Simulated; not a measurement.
**What a trial cell of Be3CdS4 relaxes into**

Computed with an electronic-structure code, DFT PBE, scalar-relativistic, plane waves, PAW. Cutoff 420 eV, Gaussian smearing, Γ-centred meshes. Cell and atoms relax first on a coarse mesh, the cell is then made exact in the group found at 0.06 to 0.08 Å, and last on a converged mesh; the steps can't lower the symmetry of their start. No spin polarisation.

This trial cell of Be3CdS4 was written down by chemical analogy (I-42m, No. 121). Its size is a guess.

```
Be Cd S
1.0
    -2.55500    2.55500    5.11000
     2.55500   -2.55500    5.11000
     2.55500    2.55500   -5.11000
Be Cd S
3 1 4
Direct
  0.25000 0.75000 0.50000
  0.75000 0.25000 0.50000
  0.50000 0.50000 0.00000
  0.00000 0.00000 0.00000
  0.58700 0.58700 0.45000
  0.13700 0.13700 0.55000
  0.86300 0.41300 0.00000
  0.41300 0.86300 0.00000
```

Formation energies are uncorrected and refer to the elements' standard structures at the same level.

Question: Which structure results?

Answer: The symmetry stays I-42m (No. 121). The volume per atom grows by 1.3 %, from 16.7 to 16.9 Å³. The shortest distance goes from 2.15 Å (Be–S) to 2.12 Å (Be–S). Conventional cell: a = 5.167 Å, c = 10.129 Å. Be on a site of symmetry -4 has 4 S at 2.16 Å; around Be on a site of symmetry -42m lie 4 S at 2.12 Å; around Cd lie 4 S at 2.48 Å; around S lie 3 Be at 2.12–2.16 Å and 1 Cd at 2.48 Å.

```cif
data_structure
_symmetry_space_group_name_H-M 'I-42m'
_symmetry_Int_Tables_number 121
_cell_length_a 5.1669
_cell_length_b 5.1669
_cell_length_c 10.1291
_cell_angle_alpha 90.000
_cell_angle_beta 90.000
_cell_angle_gamma 90.000
_cell_volume 270.41
loop_
_atom_site_label
_atom_site_type_symbol
_atom_site_symmetry_multiplicity
_atom_site_Wyckoff_symbol
_atom_site_fract_x
_atom_site_fract_y
_atom_site_fract_z
_atom_site_occupancy
Be1 Be 4 d 0.50000 0.00000 0.25000 1
Be2 Be 2 b 0.50000 0.50000 0.00000 1
Cd1 Cd 2 a 0.00000 0.00000 0.00000 1
S1 S 8 i 0.21889 0.21889 0.36208 1
```

Question: How does it come out in energy, and is it a metal?

Answer:

| Quantity | Value |
| --- | --- |
| Formation energy | −0.896 eV/atom |
| Gap on the 6×6×6 mesh of the 8-atom cell | 3.20 eV |

The last run used Gaussian smearing of 0.02 eV. Kohn–Sham gaps at this level usually fall short of measured ones. The reference form of S is held partly by dispersion forces, which this level lacks. A later test with randomly moved atoms came back to the same energy, though modes that don't fit the test's cell weren't probed. Another cell of the same search, in Pmn2_1, lies 18 meV/atom lower, so this cell isn't the stable form at this level.

Time and hardware: 3 of the runs behind this (PBE cell relaxation; inputs of 8 to 16 atoms) took 15 s to 4 min of wall time each, on one thread of AMD EPYC 7R43 (Zen 3). Launch command: `dft run input.yaml --threads 1 --pin off --max-ram 2560MiB --backend cpu --events-out ev --progress --plain --runs-dir out`. The hosts were shared with other jobs. The program was a development build.
